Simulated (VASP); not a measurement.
# BeC2 (I4/mmm) in VASP: a series of runs, part 2 of 2

VASP 6.6.1.

### 3 Single point, PBEsol

INCAR reads:

```
ALGO = Normal ; EDIFF = 1E-6
ENCUT = 520 ; GGA = PS
ISIF = 2 ; ISMEAR = 0
LASPH = True ; LCHARG = False
LREAL = False ; LWAVE = False
NBANDS = 12 ; NELM = 100
PREC = Accurate ; SIGMA = 0.02
```

KPOINTS reads:

```
k-points
0
Gamma
  10 10 10
```

POSCAR reads:

```
BeC2
1.0
   -1.8049555839      1.8049555839      2.3339004673
    1.8049555839     -1.8049555839      2.3339004673
    1.8049555839      1.8049555839     -2.3339004673
Be C
1 2
Direct
    0.0000000000      0.0000000000      0.0000000000
    0.6339810766      0.6339810766      0.0000000000
    0.3660189234      0.3660189234      0.0000000000
```

Potentials or basis: VASP PAW PBE potentials, release 64 (Be, C).

On the command line:

```sh
$ cat potpaw_PBE.64/Be/POTCAR potpaw_PBE.64/C/POTCAR > POTCAR
$ mpirun -np 1 vasp_std > vasp.out
```

OUTCAR:

```text
EDIFF = 1E-6
   ENCUT = 520
   GGA = PS
   ISIF = 2
   ISMEAR = 0
   LASPH = True
   LREAL = False
   NELM = 100
   PREC = Accurate

 ion  position               nearest neighbor table
   1  0.000  0.000  0.000-   2 1.71   3 1.71
   2  0.634  0.634  0.000-   3 1.25   1 1.71
   3  0.366  0.366  0.000-   2 1.25   1 1.71

  LATTYP: Found a body centered tetragonal cell.
 ALAT       =     3.6099111678
 C/A-ratio  =     1.2930514679

  Lattice vectors:

 A1 = (  -1.8049555839,   1.8049555839,   2.3339004673)
 A2 = (   1.8049555839,  -1.8049555839,   2.3339004673)
 A3 = (   1.8049555839,   1.8049555839,  -2.3339004673)

Analysis of symmetry for initial positions (statically):
=====================================================================
 Subroutine PRICEL returns:
 Original cell was already a primitive cell.

 Routine SETGRP: Setting up the symmetry group for a
 body centered tetragonal supercell.

 Subroutine GETGRP returns: Found 16 space group operations
 (whereof 16 operations were pure point group operations)
 out of a pool of 16 trial point group operations.

[... 170 lines left out ...]
 fundamental gap:      2.1385063881
 Fermi energy:         2.4124560772

 k-point     1 :       0.0000    0.0000    0.0000
  band No.  band energies     occupation
      1     -11.8028      2.00000
      2      -2.1192      2.00000
      3      -1.0976      2.00000
      4       2.2258      2.00000
      5       2.2258      2.00000
      6       6.3469      0.00000
      7       6.3469      0.00000
      8      10.2027      0.00000
      9      10.2027      0.00000
     10      11.8684      0.00000
     11      14.8990      0.00000
     12      15.7258      0.00000
[... 331 lines left out ...]
 k-point    24 :       0.4000    0.3000    0.0000
  band No.  band energies     occupation
      1     -10.4984      2.00000
      2      -3.8320      2.00000
      3      -2.0172      2.00000
      4      -0.8947      2.00000
      5       1.0048      2.00000
      6       5.9448      0.00000
      7       8.8120      0.00000
      8      10.1872      0.00000
      9      11.7041      0.00000
     10      13.4328      0.00000
     11      17.6651      0.00000
     12      18.6466      0.00000

 [... further k-points ...]
[... 5 lines left out ...]
  --------------------------------------------------------------------------------------
  -------------------------------------------------------------------------------------
  Total        0.0052733      0.0052733      0.1836240      0.0000000      0.0000000      0.0000000
  in kB        0.2777923      0.2777923      9.6730758      0.0000000      0.0000000      0.0000000
  external PRESSURE =       3.4095534 kB  Pullay stress =       0.0000000 kB

 VOLUME and BASIS-vectors are now :
 -----------------------------------------------------------------------------
  energy-cutoff  :      520.00
  volume of cell :       30.41
      direct lattice vectors                 reciprocal lattice vectors
    -1.804955584  1.804955584  2.333900467     0.000000000  0.277015127  0.214233643
     1.804955584 -1.804955584  2.333900467     0.277015127  0.000000000  0.214233643
     1.804955584  1.804955584 -2.333900467     0.277015127  0.277015127  0.000000000

 POSITION                                       TOTAL-FORCE (eV/Angst)
 -----------------------------------------------------------------------------------
      0.00000      0.00000      0.00000         0.000000      0.000000     -0.000000
      0.00000      0.00000      2.95930        -0.000000     -0.000000      0.128982
      0.00000      0.00000      1.70850         0.000000      0.000000     -0.128982
 -----------------------------------------------------------------------------------
    total drift:                               -0.000000     -0.000000      0.000000

  FREE ENERGIE OF THE ION-ELECTRON SYSTEM (eV)
  ---------------------------------------------------
  free  energy   TOTEN  =       -20.5967758427 eV

  energy  without entropy=      -20.5967758427  energy(sigma->0) =      -20.59677584
```

Wall time 18 s (1 thread of Intel Xeon 6975P-C (Granite Rapids), shared host); peak memory 0.17 GiB.

What came out:

```yaml
Free_energy: -20.5968 eV
Pressure: 0.3 GPa
Largest_force: 0.129 eV/Å
Band_gap_on_the_k_mesh: 2.14 eV, indirect (least direct gap 2.80 eV)
```

Forces in eV/Å, atoms in the order of the input:
```
Be   0.000  0.000  0.000
C    0.000  0.000  0.129
C    0.000  0.000 -0.129
```

Caveat: the standard files for N, O and F lose accuracy on very short bonds; the PAW data sets were made with another functional, which shifts forces and pressure a little.

### 4 Relaxation of cell and atoms, PBEsol

This run uses another cell than the first one, of 10.10 Å³/atom, 0.996 times its volume.

INCAR reads:

```
PREC = Accurate
ENCUT = 600
EDIFF = 1E-6
ISMEAR = 0
SIGMA = 0.02
LREAL = False
LASPH = True
NELM = 80
ALGO = Normal
ISIF = 3
LWAVE = False
LCHARG = False
GGA = PS
IBRION = 2
NSW = 100
EDIFFG = -0.005
```

KPOINTS reads:

```
Automatic mesh
0
Gamma
  10 10 10
```

POSCAR reads:

```
BeC2
1.0
   -1.8011444855      1.8011444855      2.3349699182
    1.8011444855     -1.8011444855      2.3349699182
    1.8011444855      1.8011444855     -2.3349699182
Be C
1 2
Direct
    0.0000000000      0.0000000000      0.0000000000
    0.6339470633      0.6339470633      0.0000000000
    0.3660529367      0.3660529367      0.0000000000
```

On the command line:

```sh
$ cat potpaw_PBE.64/Be/POTCAR potpaw_PBE.64/C/POTCAR > POTCAR
$ mpirun -np 1 vasp_std > vasp.out
```

Run time: 35 s. Hardware: 1 thread of Intel Xeon 6975P-C (Granite Rapids), shared host; peak memory 0.17 GiB.

It converged, with:

| Item | Value |
| --- | --- |
| Free energy | -20.5987 eV |
| Relaxed volume | 10.10 Å³/atom |
| Relaxed cell | a = 3.456 Å, b = 3.456 Å, c = 3.456 Å, α = 117.17°, β = 117.17°, γ = 94.97° |
| Space group after relaxing (to 0.05 Å) | I4/mmm (No. 139) |
| Energy gained by relaxing | 0.0 meV/atom |
| Ionic steps | 4 |
| Pressure after relaxing | 0.0 GPa |
| Largest force after relaxing | 0.003 eV/Å |
| Band gap on the k mesh | 2.09 eV, indirect (least direct gap 2.77 eV) |

Forces in eV/Å, atoms in the order of the input:
```
Be   0.000  0.000  0.000
C    0.000  0.000  0.003
C    0.000  0.000 -0.003
```

Stress tensor (GPa, compression positive):
```
 0.02  0.00  0.00
 0.00  0.02  0.00
 0.00  0.00 -0.08
```

Final structure:
```yaml
crystal:
  lattice:
    - [-1.80116, 1.80116, 2.33540]
    - [1.80116, -1.80116, 2.33540]
    - [1.80116, 1.80116, -2.33540]
  atoms:
    - { symbol: Be, position: [0.00000, 0.00000, 0.00000] }
    - { symbol: C, position: [0.63408, 0.63408, 0.00000] }
    - { symbol: C, position: [0.36592, 0.36592, 0.00000] }
```

Levels at points of the mesh, in eV from the valence-band top:
```
           k point  band 3  band 4  band 5  band 6  band 7  band 8
(0.00, 0.00, 0.00)   -3.33   -0.01   -0.01    4.08    4.08    7.97
(0.50, 0.00, 0.00)   -3.34   -1.27   -0.87    3.06    3.61    9.24
(0.50, 0.50, 0.00)   -5.19   -3.40   -0.68    2.09    7.23    9.04
(0.50, 0.50, 0.50)   -3.23   -3.23   -2.17    6.64    6.99    8.49
```

Caveat: the standard files for N, O and F lose accuracy on very short bonds; the PAW data sets were made with another functional, which shifts forces and pressure a little. A k mesh can miss the band edges.

### 5 The runs side by side

```csv
task,cell,cutoff (eV),smearing,target pressure,gap on the mesh (eV),pressure (GPa)
relaxation of cell and atoms,relaxed to 41 GPa,600,gaussian 0.01 eV,41 GPa,none,41.0
single point,"I4/mmm, 10.14 Å³/atom",520,gaussian 0.02 eV,-,2.14,0.3
relaxation of cell and atoms,relaxed,600,gaussian 0.02 eV,-,2.09,0.0
```

Alike in all rows: level PBEsol; potentials or basis VASP PAW PBE potentials, release 64 (Be, C); no spin polarisation; k mesh 10 × 10 × 10.

Caveats: the standard files for N, O and F lose accuracy on very short bonds; the PAW data sets were made with another functional, which shifts forces and pressure a little; the cell is relaxed towards a set pressure, so the enthalpy falls and the energy may rise (some runs); the volume moved by over 15 % at a fixed basis, so the end points are rough (some runs).

Total energies depend on the potentials used, so only differences within one code and one set of settings carry meaning.
